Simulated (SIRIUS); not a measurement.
# NbW (Fm-3m) in SIRIUS: notebook

One crystal, NbW, is run at these levels: PBE; tasks: single point.

All numbers are computed with SIRIUS 7.12.0; they aren't measurements. Logs are shortened: lines on timing, memory, paths and dates and some standing lists are left out, and cuts for length are marked. The log counts tension as positive stress, the text compression.

## Step 1: The structure

It takes space group Fm-3m (No. 225, cubic). The conventional cell has a = 5.359 Å, b = 5.359 Å, c = 5.359 Å, α = 90.00°, β = 90.00°, γ = 90.00°. Nb (site symmetry m-3m) has 6 W at 2.68 Å as nearest neighbours. W (site symmetry m-3m) has 6 Nb at 2.68 Å as nearest neighbours.

The cell was built by a generator and needn't be a form met in nature.

## Step 2: Single point, PBE

sirius.json reads:

```json
{
  "control": {
    "processing_unit": "cpu",
    "std_evp_solver_name": "lapack",
    "gen_evp_solver_name": "lapack",
    "verbosity": 2,
    "print_forces": true,
    "ortho_rf": true,
    "use_second_variation": true,
    "rmt_max": 3.0,
    "num_bands_to_print": 24,
    "save_wf": true
  },
  "parameters": {
    "electronic_structure_method": "full_potential_lapwlo",
    "xc_functionals": ["XC_GGA_X_PBE", "XC_GGA_C_PBE"],
    "core_relativity": "dirac",
    "valence_relativity": "iora",
    "num_fv_states": 32,
    "smearing": "fermi_dirac",
    "smearing_width": 0.0003674932,
    "pw_cutoff": 20,
    "gk_cutoff": 3.62,
    "lmax_apw": 11,
    "lmax_rho": 8,
    "lmax_pot": 8,
    "num_mag_dims": 0,
    "auto_rmt": 0,
    "ngridk": [9, 9, 9],
    "shiftk": [0, 0, 0],
    "num_dft_iter": 80,
    "energy_tol": 1e-07,
    "density_tol": 1e-05,
    "use_symmetry": true
  },
  "settings": {"tol_ne": 1e-10},
  "iterative_solver": {"type": "exact"},
  "mixer": {"type": "anderson", "beta": 0.5, "max_history": 8},
  "unit_cell": {
    "lattice_vectors": [[0.0, 5.0632187948, 5.0632187948], [5.0632187948, 0.0, 5.0632187948], [5.0632187948, 5.0632187948, 0.0]],
    "atom_types": ["Nb", "W"],
    "atom_files": {"Nb": "Nb.json", "W": "W.json"},
    "atoms": {"Nb": [[0.0, 0.0, 0.0]], "W": [[0.5, 0.5, 0.5]]}
  }
}
```

Nb.json reads:

```json
{
  "name": "niobium",
  "symbol": "Nb",
  "number": 41,
  "mass": 92.90638,
  "rmin": 1e-06,
  "rmt": 2.44,
  "nrmt": 800,
  "rinf": 17.91,
  "core": "1s2s2p3s3p3d",
  "valence": [
    {"basis": [{"enu": 0.18, "dme": 0, "n": 0, "auto": 0}, {"enu": 0.18, "dme": 1, "n": 0, "auto": 0}]},
    {"l": 0, "n": 1, "basis": [{"enu": 0.28, "dme": 0, "n": 0, "auto": 0}]},
    {"l": 1, "n": 2, "basis": [{"enu": 0.28, "dme": 0, "n": 0, "auto": 0}]},
    {"l": 2, "n": 3, "basis": [{"enu": 0.28, "dme": 0, "n": 0, "auto": 0}]},
    {"l": 3, "n": 4, "basis": [{"enu": 0.28, "dme": 0, "n": 0, "auto": 0}]}
  ],
  "lo": [
    {"l": 0, "basis": [{"enu": 0.28, "dme": 0, "n": 0, "auto": 0}, {"enu": 0.28, "dme": 1, "n": 0, "auto": 0}]},
    {
      "l": 0,
      "basis": [{"enu": -1.7446, "dme": 0, "n": 4, "auto": 1}, {"enu": -1.7446, "dme": 1, "n": 4, "auto": 1}]
    },
    {
      "l": 0,
      "basis": [{"enu": -1.7446, "dme": 1, "n": 4, "auto": 1}, {"enu": 0.28, "dme": 0, "n": 0, "auto": 0}]
    },
    {"l": 0, "basis": [{"enu": 0.28, "dme": 0, "n": 0, "auto": 0}, {"enu": 2.9674, "dme": 0, "n": 0, "auto": 0}]},
    {"l": 1, "basis": [{"enu": 0.28, "dme": 0, "n": 0, "auto": 0}, {"enu": 0.28, "dme": 1, "n": 0, "auto": 0}]},
    {
      "l": 1,
      "basis": [{"enu": -0.8722, "dme": 0, "n": 4, "auto": 1}, {"enu": -0.8722, "dme": 1, "n": 4, "auto": 1}]
    },
    {
      "l": 1,
      "basis": [{"enu": -0.8722, "dme": 1, "n": 4, "auto": 1}, {"enu": 0.28, "dme": 0, "n": 0, "auto": 0}]
    },
    {"l": 1, "basis": [{"enu": 0.28, "dme": 0, "n": 0, "auto": 0}, {"enu": 3.3706, "dme": 0, "n": 0, "auto": 0}]},
    {"l": 2, "basis": [{"enu": 0.28, "dme": 0, "n": 0, "auto": 0}, {"enu": 0.28, "dme": 1, "n": 0, "auto": 0}]},
    {"l": 2, "basis": [{"enu": 0.28, "dme": 1, "n": 0, "auto": 0}, {"enu": 0.28, "dme": 2, "n": 0, "auto": 0}]},
    {"l": 2, "basis": [{"enu": 0.28, "dme": 0, "n": 0, "auto": 0}, {"enu": 2.9003, "dme": 0, "n": 0, "auto": 0}]},
    {"l": 3, "basis": [{"enu": 0.28, "dme": 0, "n": 0, "auto": 0}, {"enu": 0.28, "dme": 1, "n": 0, "auto": 0}]},
    {"l": 3, "basis": [{"enu": 0.28, "dme": 0, "n": 0, "auto": 0}, {"enu": 3.2026, "dme": 0, "n": 0, "auto": 0}]}
  ],
  "free_atom": [... radial grid and density of the free atom, the start of the SCF ...]
}
```

W.json reads:

```json
{
  "name": "tungsten",
  "symbol": "W",
  "number": 74,
  "mass": 183.84,
  "rmin": 1e-06,
  "rmt": 2.54,
  "nrmt": 800,
  "rinf": 14.93,
  "core": "1s2s2p3s3p3d4s4p4d",
  "valence": [
    {"basis": [{"enu": 0.18, "dme": 0, "n": 0, "auto": 0}, {"enu": 0.18, "dme": 1, "n": 0, "auto": 0}]},
    {"l": 0, "n": 1, "basis": [{"enu": 0.28, "dme": 0, "n": 0, "auto": 0}]},
    {"l": 1, "n": 2, "basis": [{"enu": 0.28, "dme": 0, "n": 0, "auto": 0}]},
    {"l": 2, "n": 3, "basis": [{"enu": 0.28, "dme": 0, "n": 0, "auto": 0}]},
    {"l": 3, "n": 4, "basis": [{"enu": 0.28, "dme": 0, "n": 0, "auto": 0}]},
    {"l": 4, "n": 5, "basis": [{"enu": 0.28, "dme": 0, "n": 0, "auto": 0}]}
  ],
  "lo": [
    {"l": 0, "basis": [{"enu": 0.28, "dme": 0, "n": 0, "auto": 0}, {"enu": 0.28, "dme": 1, "n": 0, "auto": 0}]},
    {
      "l": 0,
      "basis": [{"enu": -2.4475, "dme": 0, "n": 5, "auto": 1}, {"enu": -2.4475, "dme": 1, "n": 5, "auto": 1}]
    },
    {
      "l": 0,
      "basis": [{"enu": -2.4475, "dme": 1, "n": 5, "auto": 1}, {"enu": 0.28, "dme": 0, "n": 0, "auto": 0}]
    },
    {"l": 0, "basis": [{"enu": 0.28, "dme": 0, "n": 0, "auto": 0}, {"enu": 2.76, "dme": 0, "n": 0, "auto": 0}]},
    {"l": 1, "basis": [{"enu": 0.28, "dme": 0, "n": 0, "auto": 0}, {"enu": 0.28, "dme": 1, "n": 0, "auto": 0}]},
    {
      "l": 1,
      "basis": [{"enu": -1.1374, "dme": 0, "n": 5, "auto": 1}, {"enu": -1.1374, "dme": 1, "n": 5, "auto": 1}]
    },
    {
      "l": 1,
      "basis": [{"enu": -1.1374, "dme": 1, "n": 5, "auto": 1}, {"enu": 0.28, "dme": 0, "n": 0, "auto": 0}]
    },
    {"l": 1, "basis": [{"enu": 0.28, "dme": 0, "n": 0, "auto": 0}, {"enu": 3.132, "dme": 0, "n": 0, "auto": 0}]},
    {"l": 2, "basis": [{"enu": 0.28, "dme": 0, "n": 0, "auto": 0}, {"enu": 0.28, "dme": 1, "n": 0, "auto": 0}]},
    {"l": 2, "basis": [{"enu": 0.28, "dme": 1, "n": 0, "auto": 0}, {"enu": 0.28, "dme": 2, "n": 0, "auto": 0}]},
    {"l": 2, "basis": [{"enu": 0.28, "dme": 0, "n": 0, "auto": 0}, {"enu": 2.698, "dme": 0, "n": 0, "auto": 0}]},
    {"l": 3, "basis": [{"enu": 0.28, "dme": 0, "n": 0, "auto": 0}, {"enu": 0.28, "dme": 1, "n": 0, "auto": 0}]},
    {
      "l": 3,
      "basis": [{"enu": -0.7862, "dme": 0, "n": 4, "auto": 1}, {"enu": -0.7862, "dme": 1, "n": 4, "auto": 1}]
    },
    {
      "l": 3,
      "basis": [{"enu": -0.7862, "dme": 1, "n": 4, "auto": 1}, {"enu": 0.28, "dme": 0, "n": 0, "auto": 0}]
    },
    {"l": 3, "basis": [{"enu": 0.28, "dme": 0, "n": 0, "auto": 0}, {"enu": 3.876, "dme": 0, "n": 0, "auto": 0}]},
    {"l": 4, "basis": [{"enu": 0.28, "dme": 0, "n": 0, "auto": 0}, {"enu": 0.28, "dme": 1, "n": 0, "auto": 0}]},
    {"l": 4, "basis": [{"enu": 0.28, "dme": 0, "n": 0, "auto": 0}, {"enu": 3.256, "dme": 0, "n": 0, "auto": 0}]}
  ],
  "free_atom": [... radial grid and density of the free atom, the start of the SCF ...]
}
```

sirius_start.json reads:

```json
{
  "control": {
    "processing_unit": "cpu",
    "std_evp_solver_name": "lapack",
    "gen_evp_solver_name": "lapack",
    "verbosity": 1,
    "print_forces": false,
    "ortho_rf": true,
    "use_second_variation": true,
    "rmt_max": 3.0,
    "num_bands_to_print": 24,
    "save_wf": false
  },
  "parameters": {
    "electronic_structure_method": "full_potential_lapwlo",
    "xc_functionals": ["XC_LDA_X", "XC_LDA_C_PW"],
    "core_relativity": "dirac",
    "valence_relativity": "iora",
    "num_fv_states": 32,
    "smearing": "fermi_dirac",
    "smearing_width": 0.0055123983,
    "pw_cutoff": 20,
    "gk_cutoff": 2.9,
    "lmax_apw": 11,
    "lmax_rho": 8,
    "lmax_pot": 8,
    "num_mag_dims": 0,
    "auto_rmt": 0,
    "ngridk": [4, 4, 4],
    "shiftk": [0, 0, 0],
    "num_dft_iter": 30,
    "energy_tol": 0.01,
    "density_tol": 0.05,
    "use_symmetry": true
  },
  "settings": {"tol_ne": 1e-10},
  "iterative_solver": {"type": "exact"},
  "mixer": {"type": "anderson", "beta": 0.5, "max_history": 8},
  "unit_cell": {
    "lattice_vectors": [[0.0, 5.0632187948, 5.0632187948], [5.0632187948, 0.0, 5.0632187948], [5.0632187948, 5.0632187948, 0.0]],
    "atom_types": ["Nb", "W"],
    "atom_files": {"Nb": "Nb.json", "W": "W.json"},
    "atoms": {"Nb": [[0.0, 0.0, 0.0]], "W": [[0.5, 0.5, 0.5]]}
  }
}
```

Potentials or basis: all-electron FP-LAPW, apw+lo standard.

The run is started by

```console
$ OMP_NUM_THREADS=1 sirius.scf --input=sirius_start.json --output=start.json
$ OMP_NUM_THREADS=1 sirius.scf --input=sirius.json --output=output.json --task=1
```

Output:

```text
[info] SIRIUS version : 7.12.0
[info] number of MPI ranks           : 1
[info] MPI grid                      : 1 1
[info] maximum number of OMP threads : 1
[fft] FFT context for density and potential
[fft] =====================================
[fft]   plane wave cutoff                     : 20
[fft]   grid size                             : 48 48 48   total : 110592
[fft]   grid limits                           : -23 24   -23 24   -23 24
[fft]   number of G-vectors within the cutoff : 35053
[fft]   number of G-shells                    : 940
[fft] FFT context for coarse grid
[fft] =====================================
[fft]   plane wave cutoff                     : 7.24
[fft]   grid size                             : 20 20 20   total : 8000
[fft]   grid limits                           : -9 10   -9 10   -9 10
[fft]   number of G-vectors within the cutoff : 1687
[fft]   number of G-shells                    : 67
[unit cell] lattice vectors
[unit cell]   a1 :       0.0000000000      5.0632187948      5.0632187948
[unit cell]   a2 :       5.0632187948      0.0000000000      5.0632187948
[unit cell]   a3 :       5.0632187948      5.0632187948      0.0000000000
[unit cell] reciprocal lattice vectors
[unit cell]   b1 :      -0.6204734144      0.6204734144      0.6204734144
[unit cell]   b2 :       0.6204734144     -0.6204734144      0.6204734144
[unit cell]   b3 :       0.6204734144      0.6204734144     -0.6204734144
[unit cell] unit cell volume :       259.60322302 [a.u.^3]
[unit cell] 1/sqrt(omega)    :         0.06206474
[unit cell] MT volume        :       129.49162369 (49.88%)
[unit cell] IT volume        :       130.11159933 (50.12%)
[unit cell] number of atom types : 2
[unit cell] type id : 0 symbol : Nb mt_radius :   2.440000 num_atoms : 1
[unit cell] type id : 1 symbol :  W mt_radius :   2.540000 num_atoms : 1
[unit cell] total number of atoms : 2
[unit cell] number of symmetry classes : 2
[unit cell] atom id  type id  class id             position                      vector_field
[unit cell] ------------------------------------------------------------------------------------------
[unit cell]      0        0        0      0.00000   0.00000   0.00000      0.00000   0.00000   0.00000
[unit cell]      1        1        1      0.50000   0.50000   0.50000      0.00000   0.00000   0.00000
[unit cell] atom id         position (Cartesian, a.u.)
[... 411 lines left out ...]
[generate_core_charge_density]   n,l,k : 2 0 1  energy :         -96.09865412
[generate_core_charge_density]   n,l,k : 2 1 1  energy :         -88.14624556
[generate_core_charge_density]   n,l,k : 2 1 2  energy :         -84.62613367
[generate_core_charge_density]   n,l,k : 3 0 1  energy :         -15.59640680
[generate_core_charge_density]   n,l,k : 3 1 1  energy :         -12.60247670
[generate_core_charge_density]   n,l,k : 3 1 2  energy :         -12.03228420
[generate_core_charge_density]   n,l,k : 3 2 2  energy :          -6.74719003
[generate_core_charge_density]   n,l,k : 3 2 3  energy :          -6.64103911
[generate_core_charge_density] atom class : 1
[generate_core_charge_density]   n,l,k : 1 0 1  energy :       -2549.92133332
[... 38 lines left out ...]
[find] valence_eval_sum               :     -23.79059616
[find] core_eval_sum                  :  -12138.80952695
[find] kinetic energy                 :   22168.25414855
[find] enuc                           :  -24835.35691724
[find] <rho|V^{XC}>                   :    -580.88431950
[find] <rho|E^{XC}>                   :    -444.43852445
[find] <mag|B^{XC}>                   :       0.00000000
[find] <rho|V^{H}>                    :  -33749.96995215
[find] smearing (-TS)                 :      -0.00002309
[find] SCF correction                 :       0.00007214
[find] Total energy                   :  -19986.52619709 (Ha),  -39973.05239418 (Ry)
[find] Free energy (E-TS)             :  -19986.52622018 (Ha),  -39973.05244035 (Ry)
[find] band gap (eV)                  :       0.00000000
[find] Efermi                         :       0.39227221
[find] iteration : 8, RMS (target) : 9.7447e-06 (1.0000e-05) , energy difference (target) : -1.1023e-09 (1.0000e-07)
[find] converged after 9 SCF iterations!
[find] Charges and magnetic moments
[find] --------------------------------------------------------------------------------
[find] atom      charge    core leakage
[find] --------------------------------------------------------------------------------
[find]    0   38.936397    3.159151e-06
[find]    1   72.171982    7.025709e-07
[find] total core leakage    : 3.86172233e-06
[find] interstitial charge   : 3.891612
[find] total charge          : 114.999991
[find] Energy
[find] --------------------------------------------------------------------------------
[find] valence_eval_sum               :     -23.79059616
[find] core_eval_sum                  :  -12138.80952695
[find] kinetic energy                 :   22168.25414855
[find] enuc                           :  -24835.35691724
[find] <rho|V^{XC}>                   :    -580.88431950
[find] <rho|E^{XC}>                   :    -444.43852445
[find] <mag|B^{XC}>                   :       0.00000000
[find] <rho|V^{H}>                    :  -33749.96995215
[find] smearing (-TS)                 :      -0.00002309
[find] SCF correction                 :       0.00007214
[find] Total energy                   :  -19986.52619709 (Ha),  -39973.05239418 (Ry)
[find] Free energy (E-TS)             :  -19986.52622018 (Ha),  -39973.05244035 (Ry)
[find] band gap (eV)                  :       0.00000000
[find] Efermi                         :       0.39227221
[ground_state]
[ground_state] ==== total Forces in Ha/bohr =====
[ground_state] atom:    0, force:       0.0000000      0.0000000      0.0000000
[ground_state] atom:    1, force:       0.0000000      0.0000000      0.0000000
[ground_state] ==== contribution from density =====
[ground_state] atom:    0, force:       0.0000000      0.0000000      0.0000000
[ground_state] atom:    1, force:       0.0000000      0.0000000      0.0000000
[ground_state] ==== contribution from Hartree potential =====
[ground_state] atom:    0, force:       0.0000000      0.0000000      0.0000000
[ground_state] atom:    1, force:       0.0000000      0.0000000      0.0000000
[ground_state] ==== contribution from IBS =====
[ground_state] atom:    0, force:       0.0000000      0.0000000      0.0000000
[ground_state] atom:    1, force:       0.0000000      0.0000000      0.0000000
```

Wall time 99 s (1 thread of Arm Neoverse V1, shared host); peak memory 0.49 GiB.

What came out:

* Free energy: -543861.0847 eV
* Band gap on the k mesh: none (metal or under the smearing width)
* All electrons inside the program's atomic spheres: Nb 38.94; W 72.17 (radii Nb 2.44, W 2.54 bohr)

The run has no spin-orbit coupling, so splittings on W are missing.

## Step 3: Single point, PBE

sirius.json, as its differences from that of step 2:

```diff
@@ -20,3 +20,3 @@
     "smearing": "fermi_dirac",
-    "smearing_width": 0.0003674932,
+    "smearing_width": 0.0011024797,
     "pw_cutoff": 20,
```

Nb.json is that of step 2.

W.json is that of step 2.

sirius_start.json is that of step 2.

Potentials or basis: all-electron FP-LAPW, apw+lo standard.

The run is started by

```console
$ OMP_NUM_THREADS=1 sirius.scf --input=sirius_start.json --output=start.json
$ OMP_NUM_THREADS=1 sirius.scf --input=sirius.json --output=output.json --task=1
```

Output:

```text
[info] SIRIUS version : 7.12.0
[info] number of MPI ranks           : 1
[info] MPI grid                      : 1 1
[info] maximum number of OMP threads : 1
[fft] FFT context for density and potential
[fft] =====================================
[fft]   plane wave cutoff                     : 20
[fft]   grid size                             : 48 48 48   total : 110592
[fft]   grid limits                           : -23 24   -23 24   -23 24
[fft]   number of G-vectors within the cutoff : 35053
[fft]   number of G-shells                    : 940
[fft] FFT context for coarse grid
[fft] =====================================
[fft]   plane wave cutoff                     : 7.24
[fft]   grid size                             : 20 20 20   total : 8000
[fft]   grid limits                           : -9 10   -9 10   -9 10
[fft]   number of G-vectors within the cutoff : 1687
[fft]   number of G-shells                    : 67
[unit cell] lattice vectors
[unit cell]   a1 :       0.0000000000      5.0632187948      5.0632187948
[unit cell]   a2 :       5.0632187948      0.0000000000      5.0632187948
[unit cell]   a3 :       5.0632187948      5.0632187948      0.0000000000
[unit cell] reciprocal lattice vectors
[unit cell]   b1 :      -0.6204734144      0.6204734144      0.6204734144
[unit cell]   b2 :       0.6204734144     -0.6204734144      0.6204734144
[unit cell]   b3 :       0.6204734144      0.6204734144     -0.6204734144
[unit cell] unit cell volume :       259.60322302 [a.u.^3]
[unit cell] 1/sqrt(omega)    :         0.06206474
[unit cell] MT volume        :       129.49162369 (49.88%)
[... 482 lines left out ...]
[find] band gap (eV)                  :       0.00000000
[find] Efermi                         :       0.39153362
[find] iteration : 8, RMS (target) : 8.9236e-06 (1.0000e-05) , energy difference (target) : -2.8467e-08 (1.0000e-07)
[find] converged after 9 SCF iterations!
[find] Charges and magnetic moments
[find] --------------------------------------------------------------------------------
[find] atom      charge    core leakage
[find] --------------------------------------------------------------------------------
[find]    0   38.937222    3.159315e-06
[find]    1   72.173082    7.026265e-07
[find] total core leakage    : 3.86194130e-06
[find] interstitial charge   : 3.889687
[find] total charge          : 114.999991
[find] Energy
[find] --------------------------------------------------------------------------------
[find] valence_eval_sum               :     -23.78484256
[find] core_eval_sum                  :  -12138.79712593
[find] kinetic energy                 :   22168.25398595
[find] enuc                           :  -24835.36562216
[find] <rho|V^{XC}>                   :    -580.88489484
[find] <rho|E^{XC}>                   :    -444.43895133
[find] <mag|B^{XC}>                   :       0.00000000
[find] <rho|V^{H}>                    :  -33749.95105960
[find] smearing (-TS)                 :      -0.00013649
[find] SCF correction                 :      -0.00003381
[find] Total energy                   :  -19986.52615115 (Ha),  -39973.05230231 (Ry)
[find] Free energy (E-TS)             :  -19986.52628764 (Ha),  -39973.05257529 (Ry)
[find] band gap (eV)                  :       0.00000000
[find] Efermi                         :       0.39153362
[ground_state]
[ground_state] ==== total Forces in Ha/bohr =====
[ground_state] atom:    0, force:       0.0000000      0.0000000      0.0000000
[ground_state] atom:    1, force:       0.0000000      0.0000000      0.0000000
[ground_state] ==== contribution from density =====
[ground_state] atom:    0, force:       0.0000000      0.0000000      0.0000000
[ground_state] atom:    1, force:       0.0000000      0.0000000      0.0000000
[ground_state] ==== contribution from Hartree potential =====
[ground_state] atom:    0, force:       0.0000000      0.0000000      0.0000000
[ground_state] atom:    1, force:       0.0000000      0.0000000      0.0000000
[ground_state] ==== contribution from IBS =====
[ground_state] atom:    0, force:       0.0000000      0.0000000      0.0000000
[ground_state] atom:    1, force:       0.0000000      0.0000000      0.0000000
```

It took 99 s on 1 thread of Arm Neoverse V1, shared host; peak memory 0.49 GiB.

What came out:

| Quantity | Value |
| --- | --- |
| Free energy | -543861.0865 eV |
| Band gap on the k mesh | none (metal or under the smearing width) |
| All electrons inside the program's atomic spheres | Nb 38.94; W 72.17 (radii Nb 2.44, W 2.54 bohr) |

Spin-orbit coupling is left out, which matters for the levels of W.

(Part 1 of 2 ends here.)
